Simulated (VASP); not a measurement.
Input of a VASP 6.6.1 run:

INCAR

```
  PREC = Accurate
  ENCUT = 520
  EDIFF = 1E-8
  ISMEAR = -1
  SIGMA = 0.05
  LREAL = F
  LASPH = T
  NELM = 100
  ALGO = Fast
  ISIF = 2
  LWAVE = F
  LCHARG = F
  GGA = PE
  LEFG = T
  NBANDS = 12
```

KPOINTS

```
Automatic mesh
0
Gamma
  12 12 12
```

The input POSCAR:

```
Sc
1.0
    3.0576497817      0.0000000000      0.0000000000
    0.0000000000      3.0576497817      0.0000000000
    0.0000000000      0.0000000000      2.9685920211
Sc
1
Direct
    0.0000000000      0.0000000000      0.0000000000
```

Potentials or basis: VASP PAW PBE potentials, release 64 (Sc_sv).

Command:

```console
$ cat potpaw_PBE.64/Sc_sv/POTCAR > POTCAR
$ mpirun -np 1 vasp_std > vasp.out
```

Task: Predict the pressure.

Result: -1.9 GPa.

Task: Estimate the band gap on the k mesh.

Result: None (metal or under the smearing width).

Electric field gradients, principal values (V/Å²):
```tsv
atom	Vxx	Vyy	Vzz
1 Sc	-1.211	-1.211	2.423
```

Timing: the VASP run behind this took 50 s (wall time) on one MPI rank of Intel Xeon Platinum 8375C (Ice Lake). The host was shared, so the time is rough.
